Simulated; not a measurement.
Input

```yaml
crystal:
  lattice:
    - [0.0, 2.3699721692, 2.3699721692]
    - [2.3699721692, 0.0, 2.3699721692]
    - [2.3699721692, 2.3699721692, 0.0]
  atoms:
    - { symbol: Co, position: [0.0, 0.0, 0.0], spin: -1.724 }
    - { symbol: Co, position: [0.5, 0.5, 0.5], spin: -1.724 }
hamiltonian:
  xc: pbe
  pseudopotentials:
    kind: paw
    paw:
      Co: "pseudopotentials/Co.paw"
basis:
  ecutwfc: 420
  fft_grid_basis: typed
kpoints:
  mp_grid: { grid: [19, 19, 19], shift: [0, 0, 0] }
magnetization:
  spin_polarized: true
scf:
  occupations: { method: fermi_dirac, width: 0.05 }
output:
  stress: true
```

Terminal output

```
Engine: dft, x86_64-unknown-linux-gnu
Pseudopotentials: kind: paw
Pseudopotential: Co, paw, valence charge 17, recommended cutoff 420 eV (normal) 
Functional definition: PBE
  parameter kappa = 0.804
  parameter beta = 0.06672455060314922
  exchange = pbe_x(kappa = kappa, mu = beta*pi^2/3)
  correlation = pbe_c(beta = beta)
Crystal: 2 atoms, lattice volume = 26.623 Å³
Basis set: ecut = 420 eV, 531 PW (Γ)
Bands: 23, of which v1, the nominal top of the filled ones, is band 17 counted from 1 (16 counted from 0)
Symmetry: 96 space group operations
Space group: Pm-3m (ITA 221), of the structure as read, at distance tolerance 3.0e-5 Å
Magnetic group: BNS 221.92 (UNI 1594), of the structure as read, at distance tolerance 3.0e-5 Å
k-points: 220 of 6859
Non-local potential: Co, projectors of the file, l = 0: 3, l = 1: 2, l = 2: 3, l = 3: 1
PAW form: soft (Blöchl's): semilocal exchange-correlation on the pseudo side does not see the compensation charge
PAW one-centre angular grid: Co, 590 points (default); XC on 64 Gauss nodes
Initial density: superposition of atomic densities (chi_scale 0.1, normalization cell)
Starting moments: Σ|m| = 3.448 μB on 2 of 2 sites
Initial wavefunctions: pseudopotential atomic-orbital guess
Functional: x = pbe(κ = 0.804, μ = 0.2195149727645171), c = pbe(β = 0.06672455060314922)
iter 1 solved again at ethr=1.83e-3 eV; its pass at ethr=3.10e-3 eV (dr2=6.22e-1 eV) is discarded
SCF iter   1: F=—  HF=-10249.494644 eV  |F-HF|=—  |Δ(HF+E_count)|=         —  Δρ=1.10e-1 (↑1.10e-1 ↓4.53e-2)  dr2=6.22e-1  dr2_m=1.45e0  M=-4.134 μB ∫|m|=4.195 μB  β_m=0.30  ethr=1.83e-3  ⟨swp⟩=1.0  Hψ=52135  notcnv=0
Mixer restart at iter 1: flushing history
spin=Collinear: Kerker preconditioning applied to the charge; magnetization (m = ρ↑ − ρ↓) channel mixes plain (no charge-response kernel on spin).
SCF iter   2: F=—  HF=-10249.518958 eV  |F-HF|=—  |Δ(HF+E_count)|=   2.43e-2  Δρ=5.99e-2 (↑5.99e-2 ↓5.31e-2)  dr2=2.54e-2  dr2_m=7.61e-1  M=-4.099 μB ∫|m|=4.179 μB  β_m=0.54  ethr=1.83e-3  ⟨swp⟩=2.0  Hψ=14464  notcnv=0
SCF iter   3: F=—  HF=-10250.599668 eV  |F-HF|=—  |Δ(HF+E_count)|=    1.08e0  Δρ=1.28e-2 (↑1.28e-2 ↓4.85e-3)  dr2=1.59e-2  dr2_m=1.13e-2  M=-3.935 μB ∫|m|=4.063 μB  β_m=0.54  ethr=7.48e-5  ⟨swp⟩=2.8  Hψ=24553  notcnv=0  defer=39
SCF iter   4: F=—  HF=-10250.695540 eV  |F-HF|=—  |Δ(HF+E_count)|=   9.59e-2  Δρ=1.16e-2 (↑1.16e-2 ↓7.29e-3)  dr2=7.38e-2  dr2_m=2.41e-3  M=-3.856 μB ∫|m|=4.006 μB  β_m=0.77  ethr=4.67e-5  ⟨swp⟩=2.0  Hψ=20302  notcnv=0  defer=59
SCF iter   5: F=—  HF=-10250.734846 eV  |F-HF|=—  |Δ(HF+E_count)|=   3.93e-2  Δρ=4.70e-3 (↑2.18e-3 ↓4.70e-3)  dr2=5.70e-3  dr2_m=2.09e-3  M=-3.829 μB ∫|m|=3.990 μB  β_m=0.88  ethr=4.67e-5  ⟨swp⟩=2.0  Hψ=17111  notcnv=0  defer=59
SCF iter   6: F=—  HF=-10250.736877 eV  |F-HF|=—  |Δ(HF+E_count)|=   2.03e-3  Δρ=2.69e-3 (↑2.69e-3 ↓1.07e-3)  dr2=1.55e-3  dr2_m=2.15e-4  M=-3.820 μB ∫|m|=3.988 μB  β_m=0.94  ethr=1.68e-5  ⟨swp⟩=2.2  Hψ=19277  notcnv=0  defer=50
SCF iter   7: F=—  HF=-10250.737277 eV  |F-HF|=—  |Δ(HF+E_count)|=   4.00e-4  Δρ=6.69e-4 (↑4.00e-4 ↓6.69e-4)  dr2=2.47e-5  dr2_m=6.27e-5  M=-3.823 μB ∫|m|=3.992 μB  β_m=0.97  ethr=4.57e-6  ⟨swp⟩=2.0  Hψ=14920  notcnv=0  defer=49
SCF iter   8: F=—  HF=-10250.737289 eV  |F-HF|=—  |Δ(HF+E_count)|=   1.24e-5  Δρ=1.84e-4 (↑6.56e-5 ↓1.84e-4)  dr2=3.29e-6  dr2_m=3.18e-6  M=-3.823 μB ∫|m|=3.992 μB  β_m=0.99  ethr=7.26e-8  ⟨swp⟩=2.5  Hψ=16830  notcnv=0  defer=49
SCF iter   9: F=—  HF=-10250.737290 eV  |F-HF|=—  |Δ(HF+E_count)|=   6.24e-7  Δρ=2.20e-5 (↑1.58e-5 ↓2.20e-5)  dr2=1.77e-7  dr2_m=2.86e-9  M=-3.823 μB ∫|m|=3.992 μB  β_m=0.99  ethr=9.68e-9  ⟨swp⟩=2.1  Hψ=14493  notcnv=0  defer=49
SCF iter  10: F=—  HF=-10250.737290 eV  |F-HF|=—  |Δ(HF+E_count)|=   1.32e-8  Δρ=1.11e-6 (↑9.11e-7 ↓1.11e-6)  dr2=4.59e-10  dr2_m=5.58e-12  M=-3.823 μB ∫|m|=3.992 μB  β_m=1.00  ethr=5.20e-10  ⟨swp⟩=2.0  Hψ=17194  notcnv=0  defer=49
SCF iter  11: F=-10250.737290 eV  HF=-10250.737290 eV  |F-HF|=5.46e-12  |Δ(HF+E_count)|=  4.22e-10  Δρ=4.45e-7 (↑4.45e-7 ↓1.81e-7)  dr2=4.91e-11  dr2_m=1.32e-11  M=-3.823 μB ∫|m|=3.992 μB  ethr=1.35e-12  ⟨swp⟩=1.1  Hψ=26085  notcnv=0
SCF 1 converged in 11 iterations: F = -10250.737290 eV  dr2 = 4.91e-11
SCF converged after 11 iterations
Magnetization: -3.8231 μB (15.0884 up, 18.9116 down)
Absolute magnetization: 3.9923 μB (∫|ρ↑−ρ↓|, with the PAW one-centre terms)
Spin contamination: 0.0501 ħ² per cell (⟨S²⟩ above its minimum at these occupations)
Per-site moments (μB) at R_I (Å): [(-1.9338031445184674, 0.977613519795), (-1.933803144518467, 0.977613519795)]
Free energy (F): -10250.737290 eV
Harris-Foulkes:  -10250.737290 eV  (|F-HF|=5.46e-12)
Internal energy: -10250.712435 eV  (E = F + TS)
E sigma→0 (E₀):  -10250.724863 eV
Entropy (-TS):   -0.024855 eV (-12.427 meV/atom)
Fermi energy:    14.795790 eV
--- Per-component energies (eV) ---
  E_band       = -623.585867
  E_kinetic    = 903.261441
  E_local      = -6423.967503  (includes V_loc(G=0)·N_el)
  E_nonlocal   = 915.478599
  E_hartree    = 2686.805908
  E_xc         = -314.780757
  E_vxc        = -405.966312  (∫ρ·V_xc dr)
  E_paw        = -3035.423683  (= ΣΔE_a)
  E_vpaw       = -986.004669  (= ΣTr[D̂ρ^β])
  E_aug_tail   = 0.000118  (compensation charges beyond the density's cutoff)
  E_ewald      = -4982.086559
  E_smearing   = -0.024855  (= −TS)
  E_closure    = -0.000000  (closes the sum)
  Σ components = -10250.737290   (vs F -10250.737290, Δ=0.00e0)
--- Stress (GPa, compression-positive) ---
       -5.059585      -0.000000      -0.000000
       -0.000000      -5.059585      -0.000000
       -0.000000       0.000000      -5.059585
  P = ⅓ Tr σ = -5.0596 GPa (-50.596 kbar)
```

Time and hardware: the PBE equation of state behind this (2 atoms in its input) took 37 s of wall time on one thread (processor not recorded). The program was a development build.
